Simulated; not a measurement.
The calculation used an electronic-structure code, DFT PBE, scalar-relativistic, plane waves, PAW. All cells share a 420 eV cutoff and Γ-centred k meshes spaced at most about 0.3 Å⁻¹ (about 0.25 or finer for metals, 2π included). Spin is collinear.

Temperature and zero-point effects are left out.

Question: Which of these relaxed structures of ZrCrAu₂O₃ is the lowest in energy?
A.
(parallel moments up to 1.3 μB)
```
CELL_PARAMETERS angstrom
3.37379 0.00000 0.00000
0.00000 3.37379 0.00000
0.00000 0.00000 10.91758
ATOMIC_POSITIONS crystal
Zr 0.50000 0.50000 0.50000
Cr 0.50000 0.50000 0.00000
Au 0.00000 0.00000 0.27295
Au 0.00000 0.00000 0.72705
O 0.00000 0.50000 0.00000
O 0.50000 0.00000 0.00000
O 0.00000 0.00000 0.50000
```

B.
(parallel moments up to 2.8 μB)
```
CELL_PARAMETERS angstrom
2.75546 -2.76010 0.00000
2.75546 2.76010 0.00000
-1.64292 0.00000 8.14409
ATOMIC_POSITIONS crystal
Zr 0.58617 0.58617 0.64443
Cr 0.03010 0.03010 0.45003
Au 0.31440 0.31440 0.18390
Au 0.80204 0.80204 0.14271
O 0.05487 0.55762 0.54134
O 0.55762 0.05487 0.54134
O 0.65479 0.65479 0.86711
```

C.
(parallel moments up to 1.9 μB)
```
CELL_PARAMETERS angstrom
3.10329 0.00000 0.00000
-1.55164 2.68753 0.00000
0.00000 0.00000 14.40615
ATOMIC_POSITIONS crystal
Zr 0.00000 0.00000 0.50000
Cr 0.66667 0.33333 0.00000
Au 0.33333 0.66667 0.20315
Au 0.33333 0.66667 0.79685
O 0.33333 0.66667 0.58188
O 0.33333 0.66667 0.41812
O 0.33333 0.66667 0.00000
```

D.
(parallel moments up to 2.8 μB)
```
CELL_PARAMETERS angstrom
3.86655 0.00000 0.00000
0.00000 3.86655 0.00000
0.00000 0.00000 8.07260
ATOMIC_POSITIONS crystal
Zr 0.50000 0.50000 0.65043
Cr 0.00000 0.00000 0.43513
Au 0.00000 0.50000 0.16408
Au 0.50000 0.00000 0.16408
O 0.00000 0.50000 0.54146
O 0.50000 0.00000 0.54146
O 0.50000 0.50000 0.87425
```

Answer: B. The next of these, D, lies 34 meV/atom higher. Forms: B Cm; D P4mm; C P-6m2; A P4/mmm. Counting O atoms around Au, Cr and Zr (those within 1.25 times the shortest such distance or 1.15 times the sum of covalent radii; a plus sign parts nearer from farther groups; the shortest distance is added where it is long for a bond; a slash parts the counts of unlike sites): B has Zr 1+4, Cr 4, Au 1/8 from 3.3 Å; D has Zr 1+4, Cr 4, Au 3 from 3.0 Å; C has Zr 6, Cr 3, Au 2 from 2.9 Å; A has Zr 4, Cr 4, Au 1 from 2.5 Å. Origin: A, C and D, invented; B, invented, then shaken at random and relaxed again.

Weakly bound directions are ill-defined at this level, which has no dispersion term (P4mm, P-6m2, P4/mmm), and this can change margins and order among such cells. Spin–orbit coupling, which can matter for Au, is left out. No Hubbard U is applied to the 3d shell of Cr. Another magnetic order may lie lower. Cells relaxed within their symmetry can be saddle points. Some candidate types were left out of the draw beforehand, so a known form may be missing.
